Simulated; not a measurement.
All numbers below come from DFT PBE, scalar-relativistic, plane waves, PAW. Settings: cutoff 420 eV, Γ-centred meshes spaced at most about 0.3 Å⁻¹, and about 0.25 Å⁻¹ or finer for metals (2π included), Gaussian smearing. No spin polarisation in the final relaxations.

Temperature and zero-point effects are left out.

Two relaxed structures of Si:

A.

```
Si
1.0
    -1.63924    1.73582    3.09372
     1.63924   -1.73582    3.09372
     1.63924    1.73582   -3.09372
Si
2
Cartesian
  1.6392 0.0000 1.9097
  0.0000 1.7358 1.1840
```

B.

```
Si
1.0
     2.53236    0.00000    0.00000
     0.00000    2.53236    0.00000
     0.00000    0.00000    2.53236
Si
1
Direct
  0.00000 0.00000 0.00000
```

Question: Which would you expect to be lower, and how large is the difference?

Answer: A is lower, by 65 meV/atom. A has space group Immm (No. 71), 17.6 Å³/atom and no gap on its mesh; B has the simple cubic type, space group Pm-3m (No. 221), 16.2 Å³/atom and no gap. Counting all near atoms (those within 1.25 times the shortest such distance or 1.15 times the sum of covalent radii), A has Si 5 and B has Si 6. The lower one is the more open, so pressure narrows the difference. Both come from invented guesses. The part of the Crystallography Open Database at hand lists Si in space groups No. 64, 74, 164, 191, 194 and others; no cell shown has one of them.

With atoms moved at random, Immm came back. Other cells relaxed within their symmetry can be saddle points; a later kick test found a lower structure for Si Pm-3m.

Of two of the runs behind this (PBE cell relaxation), the shorter took 99 s of wall time and the longer 4.9 min, on one thread of Arm Neoverse V1 or Intel Xeon Platinum 8375C (Ice Lake). Launch command: `dft run input.yaml --threads 1 --pin off --max-ram 2560MiB --backend cpu --events-out ev --progress --plain --runs-dir out`. The hosts were shared with other jobs. The program was a development build.
